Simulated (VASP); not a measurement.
# GaAs in VASP: one cell, several levels of theory, part 2 of 2

VASP 6.6.1, plane waves, PAW.

### Step 3. r2SCAN

File INCAR:

```
ENCUT = 520.000000
SIGMA = 0.010000
EDIFF = 1.00e-07
ALGO = Normal
METAGGA = R2SCAN
PREC = Accurate
IBRION = -1
ISIF = 2
ISMEAR = 0
NBANDS = 16
NELM = 120
NSW = 0
LASPH = .TRUE.
LCHARG = .FALSE.
LWAVE = .FALSE.
LREAL = .FALSE.
```

File KPOINTS:

```
KPOINTS created by Atomic Simulation Environment
0
Gamma
8 8 8
0 0 0
```

File KPOINTS_OPT:

```
special points
6
Reciprocal
0.0000000000 0.0000000000 0.0000000000 1
-0.5000000000 -0.5000000000 0.0000000000 1
-0.3750000000 -0.3750000000 0.2500000000 1
-0.3750000000 0.0000000000 0.3750000000 1
0.0000000000 0.0000000000 0.5000000000 1
-0.5000000000 -0.2500000000 0.2500000000 1
```

File POSCAR:

```
Ga As
 1.0000000000000000
     0.0407578471000000    2.8313466658999999    2.8313466658999999
     2.8313466658999999    0.0407578471000000    2.8313466658999999
     2.8313466658999999    2.8313466658999999    0.0407578471000000
 Ga  As
   1   1
Cartesian
  0.0055623797537126  0.0055623797537126  0.0055623797537126
  1.4203004149712875  1.4203004149712875  1.4203004149712872
```

On the command line:

```console
> mpirun -np 1 vasp_std
```

Printed to the terminal (iteration lines stand in OSZICAR):

```text
POSCAR found type information on POSCAR GaAs
 POSCAR found :  2 types and       2 ions
 -----------------------------------------------------------------------------
|                                                                             |
|                                                                             |
|     You enforced a specific xc type in the INCAR file but a different       |
|     I HOPE YOU KNOW WHAT YOU ARE DOING!                                     |
|                                                                             |
 -----------------------------------------------------------------------------

 LDA part: xc-table for (None), standard interpolation
 POSCAR, INCAR and KPOINTS ok, starting setup
 FFT: planning ... GRIDC
 FFT: planning ... GRID_SOFT
 FFT: planning ... GRID
 WAVECAR not read
 entering main loop
 Start KPOINTS_OPT (optional k-point list driver)
k-point batch [1-6\6]
```

OSZICAR:

```text
N       E                     dE             d eps       ncg     rms          rms(c)
DAV:   1     0.637956678015E+02    0.63796E+02   -0.91966E+03  2136   0.161E+03
DAV:   2    -0.225391326020E+02   -0.86335E+02   -0.82514E+02  2392   0.317E+02
DAV:   3    -0.290196668079E+02   -0.64805E+01   -0.64595E+01  2472   0.676E+01
DAV:   4    -0.291136072216E+02   -0.93940E-01   -0.93928E-01  2528   0.898E+00
DAV:   5    -0.291149145303E+02   -0.13073E-02   -0.13073E-02  2592   0.961E-01    0.324E+00
DAV:   6    -0.270454281442E+02    0.20695E+01   -0.50104E-01  2472   0.133E+01    0.196E+00
DAV:   7    -0.270370922379E+02    0.83359E-02   -0.16990E-01  2424   0.345E+00    0.873E-01
DAV:   8    -0.270406499191E+02   -0.35577E-02   -0.82607E-03  2696   0.737E-01    0.320E-01
DAV:   9    -0.270410549745E+02   -0.40506E-03   -0.13651E-03  2584   0.424E-01    0.461E-02
DAV:  10    -0.270410655249E+02   -0.10550E-04   -0.12817E-04  2536   0.815E-02    0.218E-02
DAV:  11    -0.270410607803E+02    0.47447E-05   -0.15836E-05  2496   0.286E-02    0.265E-03
DAV:  12    -0.270410603164E+02    0.46387E-06   -0.87250E-07  2584   0.159E-02    0.105E-03
DAV:  13    -0.270410618012E+02   -0.14848E-05   -0.77784E-08  1976   0.279E-03    0.309E-04
DAV:  14    -0.270410622630E+02   -0.46174E-06   -0.41047E-08  1280   0.384E-03    0.109E-04
DAV:  15    -0.270410623174E+02   -0.54373E-07   -0.55248E-09  1232   0.113E-03
   1 F= -.27041062E+02 E0= -.27041062E+02  d E =-.544990E-44
       N       E                     dE             ncg
DAV:   1     0.148812105526E+04   -0.32793E+04      192
DAV:   2     0.951629447503E+03   -0.53649E+03      224
DAV:   3     0.909808867651E+03   -0.41821E+02      232
DAV:   4     0.909198294179E+03   -0.61057E+00      256
DAV:   5     0.909190163607E+03   -0.81306E-02      240
DAV:   6     0.909189838547E+03   -0.32506E-03      280
DAV:   7     0.909189832728E+03   -0.58195E-05      240
DAV:   8     0.909189832375E+03   -0.35253E-06      224
DAV:   9     0.909189832351E+03   -0.24036E-07      200
```

From OUTCAR:

```text
k-points           NKPTS =     65   k-points in BZ     NKDIM =     65   number of bands    NBANDS=     16

   NELECT =      18.0000    total number of electrons

   dimension x,y,z NGX =    30 NGY =   30 NGZ =   30
   dimension x,y,z NGXF=    60 NGYF=   60 NGZF=   60

  energy-cutoff  :      520.00
  volume of cell :       44.41
      direct lattice vectors                 reciprocal lattice vectors
     0.040757847  2.831346666  2.831346666    -0.180454062  0.177893250  0.177893250
     2.831346666  0.040757847  2.831346666     0.177893250 -0.180454062  0.177893250
     2.831346666  2.831346666  0.040757847     0.177893250  0.177893250 -0.180454062

 k-points in reciprocal lattice and weights: KPOINTS created by Atomic Simulation Env
   0.00000000  0.00000000  0.00000000       0.002
   0.12500000  0.00000000 -0.00000000       0.012
   0.25000000  0.00000000 -0.00000000       0.012
   0.37500000  0.00000000 -0.00000000       0.012
   0.50000000  0.00000000 -0.00000000       0.006
   0.12500000  0.12500000  0.00000000       0.012
   0.25000000  0.12500000 -0.00000000       0.023
   0.37500000  0.12500000 -0.00000000       0.023
[... 57 more k-points ...]

 E-fermi :   4.0004

 k-point     1 :       0.0000    0.0000    0.0000
  band No.  band energies     occupation
      1     -11.4243      2.00000
      2     -11.4243      2.00000
      3     -11.4235      2.00000
      4     -11.3297      2.00000
      5     -11.3297      2.00000
      6      -9.4958      2.00000
      7       3.7161      2.00000
      8       3.9049      2.00000
      9       3.9049      2.00000
     10       4.9580      0.00000
     11       7.7524      0.00000
     12       7.9689      0.00000
     13       7.9689      0.00000
     14      12.1629      0.00000
     15      14.5177      0.00000
     16      14.5177      0.00000

 k-point     2 :       0.1250    0.0000   -0.0000
  band No.  band energies     occupation
      1     -11.4415      2.00000
      2     -11.4201      2.00000
      3     -11.4193      2.00000
      4     -11.3301      2.00000
      5     -11.3298      2.00000
      6      -9.2955      2.00000
      7       1.9772      2.00000
      8       3.4928      2.00000
      9       3.6448      2.00000
     10       5.8529      0.00000
     11       8.1401      0.00000
     12       8.3361      0.00000
     13       8.5199      0.00000
     14      13.1298      0.00000
     15      13.6015      0.00000
     16      13.6950      0.00000

 k-point     3 :       0.2500    0.0000   -0.0000
  band No.  band energies     occupation
      1     -11.4781      2.00000
      2     -11.4112      2.00000
      3     -11.4102      2.00000
      4     -11.3300      2.00000
      5     -11.3287      2.00000
      6      -8.7377      2.00000
      7      -0.3490      2.00000
      8       3.0295      2.00000
      9       3.1569      2.00000
     10       5.6595      0.00000
     11       8.7100      0.00000
     12       8.8544      0.00000
     13      10.4218      0.00000
     14      13.2741      0.00000
     15      13.4791      0.00000
     16      13.5325      0.00000

 k-point     4 :       0.3750    0.0000   -0.0000
  band No.  band energies     occupation
      1     -11.5095      2.00000
      2     -11.4041      2.00000
      3     -11.4028      2.00000
      4     -11.3281      2.00000
      5     -11.3259      2.00000
      6      -7.9886      2.00000
      7      -2.2360      2.00000
      8       2.6743      2.00000
      9       2.7796      2.00000
     10       5.3096      0.00000
     11       8.8181      0.00000
     12       8.9068      0.00000
     13      12.0550      0.00000
     14      13.5521      0.00000
     15      14.5510      0.00000
     16      14.8757      0.00000

 k-point     5 :       0.5000    0.0000   -0.0000
  band No.  band energies     occupation
      1     -11.5215      2.00000
      2     -11.4017      2.00000
      3     -11.4004      2.00000
      4     -11.3266      2.00000
      5     -11.3240      2.00000
      6      -7.5572      2.00000
      7      -3.0565      2.00000
      8       2.5470      2.00000
      9       2.6437      2.00000
     10       5.1781      0.00000
     11       8.7619      0.00000
     12       8.8405      0.00000
     13      12.1147      0.00000
     14      15.1224      0.00000
     15      16.2480      0.00000
     16      16.7673      0.00000

 k-point     6 :       0.1250    0.1250    0.0000
  band No.  band energies     occupation
      1     -11.4499      2.00000
      2     -11.4166      2.00000
      3     -11.4156      2.00000
      4     -11.3331      2.00000
      5     -11.3276      2.00000
      6      -9.2324      2.00000
      7       1.9397      2.00000
      8       3.0829      2.00000
      9       3.2219      2.00000
     10       6.6275      0.00000
     11       7.3096      0.00000
     12       8.8665      0.00000
     13       8.9713      0.00000
     14      12.3991      0.00000
     15      13.4882      0.00000
     16      14.7834      0.00000

 k-point     7 :       0.2500    0.1250   -0.0000
  band No.  band energies     occupation
      1     -11.4784      2.00000
      2     -11.4092      2.00000
      3     -11.4062      2.00000
      4     -11.3356      2.00000
      5     -11.3258      2.00000
      6      -8.7957      2.00000
      7       0.2062      2.00000
      8       2.5361      2.00000
      9       2.6770      2.00000
     10       6.6967      0.00000
     11       7.7871      0.00000
     12       9.6350      0.00000
     13       9.8674      0.00000
     14      12.2725      0.00000
     15      14.5795      0.00000
     16      14.7388      0.00000

 k-point     8 :       0.3750    0.1250   -0.0000
  band No.  band energies     occupation
      1     -11.5074      2.00000
      2     -11.4027      2.00000
      3     -11.3981      2.00000
      4     -11.3345      2.00000
      5     -11.3243      2.00000
      6      -8.0942      2.00000
      7      -1.6802      2.00000
      8       2.0020      2.00000
      9       2.2549      2.00000
     10       6.4143      0.00000
     11       8.4325      0.00000
     12       9.8030      0.00000
     13      10.6550      0.00000
     14      13.7899      0.00000
     15      14.6970      0.00000
     16      15.5032      0.00000

 k-point     9 :       0.5000    0.1250    0.0000
  band No.  band energies     occupation
      1     -11.5234      2.00000
      2     -11.3994      2.00000
      3     -11.3951      2.00000
      4     -11.3300      2.00000
      5     -11.3248      2.00000
      6      -7.4828      2.00000
      7      -2.8794      2.00000
      8       1.5560      2.00000
      9       2.2423      2.00000
     10       6.2201      0.00000
     11       8.5299      0.00000
     12       9.5065      0.00000
     13      12.2903      0.00000
     14      14.1571      0.00000
     15      15.9342      0.00000
     16      16.4537      0.00000

 k-point    10 :      -0.3750    0.1250    0.0000
  band No.  band energies     occupation
      1     -11.5196      2.00000
      2     -11.3996      2.00000
      3     -11.3973      2.00000
      4     -11.3293      2.00000
      5     -11.3263      2.00000
      6      -7.6290      2.00000
      7      -2.6118      2.00000
      8       1.4200      2.00000
      9       2.5301      2.00000
     10       6.2519      0.00000
     11       8.7358      0.00000
     12       9.2341      0.00000
     13      12.1474      0.00000
     14      14.0445      0.00000
     15      14.3560      0.00000
     16      16.5028      0.00000

 k-point    11 :      -0.2500    0.1250    0.0000
  band No.  band energies     occupation
      1     -11.4973      2.00000
      2     -11.4055      2.00000
      3     -11.4028      2.00000
      4     -11.3327      2.00000
      5     -11.3265      2.00000
      6      -8.3357      2.00000
      7      -1.1047      2.00000
      8       1.6692      2.00000
      9       3.0229      2.00000
     10       6.4695      0.00000
     11       8.8872      0.00000
     12       8.9732      0.00000
     13      10.4751      0.00000
     14      12.5890      0.00000
     15      14.3722      0.00000
     16      15.7992      0.00000

 k-point    12 :      -0.1250    0.1250    0.0000
  band No.  band energies     occupation
      1     -11.4656      2.00000
      2     -11.4149      2.00000
      3     -11.4109      2.00000
      4     -11.3325      2.00000
      5     -11.3279      2.00000
      6      -8.9725      2.00000
      7       0.7359      2.00000
      8       2.4444      2.00000
      9       3.4913      2.00000
     10       6.4670      0.00000
     11       8.2450      0.00000
     12       8.3782      0.00000
     13       9.7825      0.00000
     14      12.5365      0.00000
     15      13.7437      0.00000
     16      14.4248      0.00000

[... the tables of k-points 13 to 65 left out ...]

  Total        0.5400842      0.5400842      0.5400842     -0.2567310     -0.2567310     -0.2567310
  in kB       19.4824087     19.4824087     19.4824087     -9.2610322     -9.2610322     -9.2610322
  external PRESSURE =      19.4824087 kB  Pullay stress =       0.0000000 kB

 POSITION                                       TOTAL-FORCE (eV/Angst)
 -----------------------------------------------------------------------------------
      0.00556      0.00556      0.00556        -0.002117     -0.002117     -0.002117
      1.42030      1.42030      1.42030         0.002117      0.002117      0.002117
 -----------------------------------------------------------------------------------
    total drift:                               -0.005164     -0.005164     -0.005164

  FREE ENERGIE OF THE ION-ELECTRON SYSTEM (eV)
  ---------------------------------------------------
  free  energy   TOTEN  =       -27.0410623174 eV

  energy  without entropy=      -27.0410623174  energy(sigma->0) =      -27.04106232
```

Hardware: 1 MPI rank of Intel Xeon 6975P-C, shared host.

The levels at the points of KPOINTS_OPT are read from vasprun.xml.

Near the gap, in eV above the top of the last filled band v; c is the band after it:

```csv
point,v−1,v,c,c+1
Γ,0.00,0.00,1.05,3.85
X,-2.99,-2.81,1.61,1.94
U,-4.15,-2.37,2.32,4.82
K,-4.10,-2.53,2.08,5.18
L,-1.36,-1.26,1.27,4.86
W,-3.79,-3.58,4.90,5.11
```

The r2SCAN gap is 1.05 eV, direct at Γ. Pressure: 1.95 GPa; the forces vanish within 0.01 eV/Å.

### Step 4. What came out

This closing draws on all 2 parts.

```
 level  gap (eV)  pressure (GPa)  unnamed: gap (eV)  unnamed: pressure (GPa)
   PBE      0.58            4.83              0.57                    4.62
r2SCAN      1.05            1.95              1.07                    1.83
```

The gap spans 0.58 eV (PBE) to 1.05 eV (r2SCAN). The pressure is highest with PBE (4.8 GPa) and lowest with r2SCAN (1.9 GPa), which orders the cells that they would relax to. The two programs agree on the gap within 0.03 eV, far less than the spread between functionals. Each program uses its own PAW datasets and cutoff. VASP's cell holds 18 valence electrons and the unnamed code's 28.

Wall-clock times with 2 atoms in the input: PBE single point, 22 s; r2SCAN single point, 94 s. They ran on one MPI rank of Intel Xeon 6975P-C. The times give a sense of scale, and aren't a controlled comparison. The machines were shared with other jobs, which can slow a run.
